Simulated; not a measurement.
All numbers below come from an electronic-structure code, DFT PBE, scalar-relativistic, plane waves, PAW. Several structures of La3YO6 were relaxed, and the powder pattern of one of them was computed from 10° to 70° in 2θ (λ = 1.5406 Å; lines under 1 % are left out).

Cu Kα1 powder pattern (kinematic, no thermal factors).
```tsv
2θ (°)	relative intensity
19.14	43
19.77	36
20.62	17
20.91	27
21.29	6
23.04	39
24.16	75
25.84	100
25.89	75
28.34	2
28.68	84
28.77	29
28.88	6
29.33	76
30.07	52
30.54	47
30.68	34
31.20	36
32.79	15
33.12	26
35.33	2
36.59	1
37.27	15
37.93	3
38.51	24
38.84	43
40.16	56
40.17	11
40.50	1
41.10	33
41.48	64
41.60	30
41.93	7
41.96	5
42.55	5
42.58	5
43.35	3
43.71	6
44.73	4
45.33	5
45.51	27
45.73	2
46.15	6
46.20	3
46.40	7
46.73	14
46.85	1
46.93	6
46.96	6
47.04	3
47.06	27
47.08	1
47.35	4
47.46	2
48.21	11
48.44	3
48.88	19
49.28	2
49.66	8
49.81	10
49.87	2
50.20	6
50.92	2
52.04	2
52.86	1
53.12	2
53.22	2
53.25	18
53.27	7
53.36	20
53.87	26
54.02	20
54.72	11
54.96	15
55.27	14
55.79	17
55.86	13
55.89	1
56.99	15
57.18	3
58.52	14
58.62	21
58.84	16
59.38	3
59.59	10
59.83	7
60.15	7
60.22	3
60.32	10
60.77	11
60.83	7
60.87	5
61.18	1
61.33	14
61.74	3
61.85	4
64.24	11
64.96	2
64.97	8
65.07	1
65.60	1
65.66	4
65.95	8
66.17	4
66.31	6
66.34	8
66.70	2
67.19	8
67.20	5
67.29	8
67.33	1
67.64	11
68.06	3
68.20	6
68.22	1
68.71	2
68.74	2
69.39	3
69.56	4
69.57	3
```

**Question.** Which structure gives it?
A.

```cif
data_structure
_symmetry_space_group_name_H-M 'P1'
_symmetry_Int_Tables_number 1
_cell_length_a 4.3627
_cell_length_b 4.5208
_cell_length_c 9.4660
_cell_angle_alpha 82.875
_cell_angle_beta 80.533
_cell_angle_gamma 88.647
_cell_volume 182.73
loop_
_atom_site_label
_atom_site_type_symbol
_atom_site_symmetry_multiplicity
_atom_site_Wyckoff_symbol
_atom_site_fract_x
_atom_site_fract_y
_atom_site_fract_z
_atom_site_occupancy
La1 La 1 a 0.23863 0.87527 0.61421 1
La2 La 1 a 0.44585 0.70711 0.08649 1
La3 La 1 a 0.84341 0.12366 0.30393 1
Y1 Y 1 a 0.65640 0.28271 0.79735 1
O1 O 1 a 0.58881 0.77184 0.82740 1
O2 O 1 a 0.32932 0.94971 0.35922 1
O3 O 1 a 0.56268 0.21520 0.03680 1
O4 O 1 a 0.75239 0.09438 0.55450 1
O5 O 1 a 0.17719 0.33551 0.72489 1
O6 O 1 a 0.90532 0.64461 0.19521 1
```

B.

```cif
data_structure
_symmetry_space_group_name_H-M 'R3:H'
_symmetry_Int_Tables_number 146
_cell_length_a 6.1391
_cell_length_b 6.1391
_cell_length_c 15.6171
_cell_angle_alpha 90.000
_cell_angle_beta 90.000
_cell_angle_gamma 120.000
_cell_volume 509.74
loop_
_atom_site_label
_atom_site_type_symbol
_atom_site_symmetry_multiplicity
_atom_site_Wyckoff_symbol
_atom_site_fract_x
_atom_site_fract_y
_atom_site_fract_z
_atom_site_occupancy
La1 La 3 a 0.33333 0.66667 0.30474 1
La2 La 3 a 0.66667 0.33333 0.19588 1
La3 La 3 a 0.33333 0.66667 0.03197 1
Y1 Y 3 a 0.00000 0.00000 0.14475 1
O1 O 9 b 0.69091 0.04914 0.08307 1
O2 O 9 b 0.27711 0.99273 0.24671 1
```

C.

```cif
data_structure
_symmetry_space_group_name_H-M 'P3m1'
_symmetry_Int_Tables_number 156
_cell_length_a 3.8800
_cell_length_b 3.8800
_cell_length_c 12.2273
_cell_angle_alpha 90.000
_cell_angle_beta 90.000
_cell_angle_gamma 120.000
_cell_volume 159.41
loop_
_atom_site_label
_atom_site_type_symbol
_atom_site_symmetry_multiplicity
_atom_site_Wyckoff_symbol
_atom_site_fract_x
_atom_site_fract_y
_atom_site_fract_z
_atom_site_occupancy
La1 La 1 a 0.00000 0.00000 0.87256 1
La2 La 1 c 0.66667 0.33333 0.12773 1
La3 La 1 c 0.66667 0.33333 0.61158 1
Y1 Y 1 a 0.00000 0.00000 0.37139 1
O1 O 1 a 0.00000 0.00000 0.18878 1
O2 O 1 a 0.00000 0.00000 0.67270 1
O3 O 1 c 0.66667 0.33333 0.33285 1
O4 O 1 c 0.66667 0.33333 0.82115 1
O5 O 1 b 0.33333 0.66667 0.00762 1
O6 O 1 b 0.33333 0.66667 0.49363 1
```

**Answer.** A. Its strongest line, at 2θ = 25.84°, has d = λ/(2 sin θ) = 3.445 Å and is the (1 0 2) reflection of the conventional P1 cell with a = 4.363 Å, b = 4.521 Å, c = 9.466 Å, α = 82.9°, β = 80.5°, γ = 88.6°. The others have their strongest lines at 28.3° (B); 30.3° (C).

The cells needn't be stable.
